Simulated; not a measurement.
## What a trial cell of Na₂Bi relaxes into

Method: DFT PBE, scalar-relativistic, plane waves, PAW. Cutoff 420 eV, Γ-centred k mesh, Gaussian smearing, no spin polarisation in the final step.

Na₂Bi was placed on the AlB2 structure type (P6/mmm, No. 191), with Bi in place of Al, Na in place of B, at a guessed volume.

```
Na Bi
1.0
     4.16766    0.00000    0.00000
    -2.08383    3.60930    0.00000
     0.00000    0.00000    4.49997
Na Bi
2 1
Direct
  0.33333 0.66667 0.50000
  0.66667 0.33333 0.50000
  0.00000 0.00000 0.00000
```

Cell and atoms relax at zero pressure; the relaxation can't lower the symmetry of the start. After a coarse first stage the cell is made exact in the group found at 0.06 Å.

Energies over the elements count from the elements' standard structures at the same level, with no empirical corrections.

Problem. Describe the relaxed structure.

Solution. It keeps P6/mmm (No. 191), but not the shape of the type it started on. Conventional cell: a = 5.303 Å, c = 3.487 Å. Around Na lie 3 Na at 3.06 Å, 2 Na at 3.49 Å and 6 Bi at 3.52 Å; Bi has 2 Bi at 3.49 Å and 12 Na at 3.52 Å.

```cif
data_structure
_symmetry_space_group_name_H-M 'P6/mmm'
_symmetry_Int_Tables_number 191
_cell_length_a 5.3028
_cell_length_b 5.3028
_cell_length_c 3.4873
_cell_angle_alpha 90.000
_cell_angle_beta 90.000
_cell_angle_gamma 120.000
_cell_volume 84.92
loop_
_atom_site_label
_atom_site_type_symbol
_atom_site_symmetry_multiplicity
_atom_site_Wyckoff_symbol
_atom_site_fract_x
_atom_site_fract_y
_atom_site_fract_z
_atom_site_occupancy
Na1 Na 2 d 0.33333 0.66667 0.50000 1
Bi1 Bi 1 a 0.00000 0.00000 0.00000 1
```

Problem. What are its volume, energy, density and gap?

Solution. The volume per atom is 28.31 Å³. The density is 4.99 g/cm³. The energy over the elements is -0.31 eV/atom. The gap on the 12×12×14 mesh is 0 eV (a metal).

The final run used a 12×12×14 mesh on its 3-atom cell and 0.10 eV smearing. The k mesh leaves about 4 meV/atom of noise in metals. Spin–orbit coupling is left out. A later test with randomly moved atoms lowered the energy by 12 meV/atom on a coarse mesh, so it isn't stable against such moves and is likely a saddle point held by symmetry.

Cost: 7 runs of about 9.2 core-minutes in all, on Intel Xeon Platinum 8488C (Sapphire Rapids) (shared hosts).